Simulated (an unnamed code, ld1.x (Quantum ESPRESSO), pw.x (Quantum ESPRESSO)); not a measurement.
**Equation-of-state test of one TM potential (carbon)**

```json
{
 "Element": "C (Z = 6)",
 "Generator": "ld1.x (Quantum ESPRESSO) 7.5",
 "Type": "norm-conserving Troullier–Martins (Kleinman–Bylander form)",
 "Functional": "PBEsol",
 "Relativity": "scalar-relativistic",
 "Frozen core": "[He]",
 "Valence charge": "4",
 "Reference configuration": "2s2 2p2",
 "Partial waves": "2p (bound): rc 2.35 bohr; 3d channel at -0.1 Ry: rc 2.35 bohr; 2s (bound): rc 0.88 bohr",
 "Local potential": "the s channel",
 "Core correction": "none"
}
```

Crystal test: bcc C in pw.x 7.5, no spin, 18³ k-points, Fermi–Dirac smearing 0.01 Ry, cutoffs 135/540 Ry. The reference is all-electron LAPW (unnamed code) with the same functional, mesh and smearing; V0 and B0 come from Birch–Murnaghan fits to the pressures at five volumes. Errors are pseudo minus all-electron; Δ is the rms difference of the E(V) curves that follow from these fits, minima aligned, over ±6 % about the mean V0. Mesh and smearing are coarse, so the numbers serve the comparison and aren't converged zero-temperature values; the lattice is a test structure that the element need not adopt.

All-electron: a0 = 2.344 Å (V0 = 6.44 Å³/atom), B0 = 211.3 GPa.

Question: How far does the potential miss the all-electron equation of state?

Answer: mean pressure error (GPa): +0.30; a0 (Å): 2.346; a0 error (%): +0.08; B0 error (%): -4.8; Δ (meV/atom): 0.8. The largest radius (2.35 bohr) exceeds half the bond length (1.91 bohr), so the spheres overlap, which is one possible source of error among others. Atomic configuration tests: 1 of 7 tests not solved or not reliable.

| V (Å³/atom) | P all-electron (GPa) | P pseudo (GPa) |
| --- | --- | --- |
| 5.998 | 17.37 | 17.15 |
| 6.156 | 10.47 | 10.56 |
| 6.314 | 4.37 | 4.71 |
| 6.472 | -1.02 | -0.46 |
| 6.630 | -5.76 | -5.04 |

Question: At the middle volume, how do free energy and pressure move when the wave cutoff is lowered (ecutrho kept at four times it)?

Answer:

```
cutoff (Ry)  shift of F (meV/atom)  shift of P (GPa)
         61                  +94.6             -3.05
         81                  +35.9             -3.49
        108                   +1.9             -0.54
```

The 8 pw.x runs together took about 89 s on one core of a shared server CPU.
